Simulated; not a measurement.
# C started on a P site in zincblende InP, 64 atoms, charge +2

All numbers come from an electronic-structure code (PAW, plane waves, no spin–orbit coupling) at the single k point (¼, ¼, ¼) without its symmetry partners. The atoms were relaxed with PBEsol in a fixed cell; other functionals are single points on those atoms unless said otherwise. The valence top and gap of the host come from its small cell on a dense mesh, with the band extrema sought between the mesh points, lined up by the mean potential, PBEsol gap 0.57 eV, r²SCAN gap 1.11 eV. The charge correction uses an assumed dielectric constant of 12.5.

Cell: a = 11.756 Å, b = 11.756 Å, c = 11.756 Å, α = 90.00°, β = 90.00°, γ = 90.00°.

Nearest atoms after relaxation, from the placed atom (for vacancies from the middle of the vacant sites): In at 2.21 Å, In at 2.22 Å, In at 2.22 Å, In at 2.22 Å.

Chemical potentials μ are those of reference phases of the elements at zero temperature by the same functional (the usual solids, diamond for C, grey Sn, and the molecules H2, N2, O2, F2, Cl2, Br2 and S8).

| functional | E(defect) − E(host) − Σ nμ + q·E_VBM (eV) | monopole (eV) | alignment (eV) | formation energy at E_F = VBM (eV) | moment (μB) | wall time, shared host |
| --- | --- | --- | --- | --- | --- | --- |
| PBEsol | 3.89 | 0.56 | -0.16 | 4.29 | 0.7 | 12 s on NVIDIA H100 (relaxation) |
| r²SCAN | 3.99 | 0.56 | -0.16 | 4.39 | 1.0 | 18 s on NVIDIA H100 |

(1) How does the monopole term follow by hand for this cubic cell?

r²SCAN one-electron levels near the gap (the ten most localised at most), from the host's valence top, not corrected for the charge's images:

| level (eV) | spin | filling | atoms sharing it | element of the atom with most weight |
| --- | --- | --- | --- | --- |
| -0.20 | up | 0.52 | 46.6 | spread |
| -0.20 | up | 0.46 | 46.6 | spread |
| -0.15 | down | 0.01 | 46.6 | spread |
| -0.15 | down | 0.01 | 46.6 | spread |

The charge may sit partly in a band of the host, at the cell's one k point and not at the band edge; then the formation energy is too high and the charge correction doesn't apply as it stands.

All elements are taken at their own reference at once; growth conditions shift these energies, within the limits that competing phases set.

One k point and a cell of this size can leave errors of several tenths of an eV in such numbers.

Results:

(1) q²·α·e²/(4πε₀)/(2εL) with the Madelung constant α = 2.837 and e²/4πε₀ = 14.40 eV·Å: 4 × 2.837 × 14.40 / (2 × 12.5 × 11.756) = 0.56 eV.
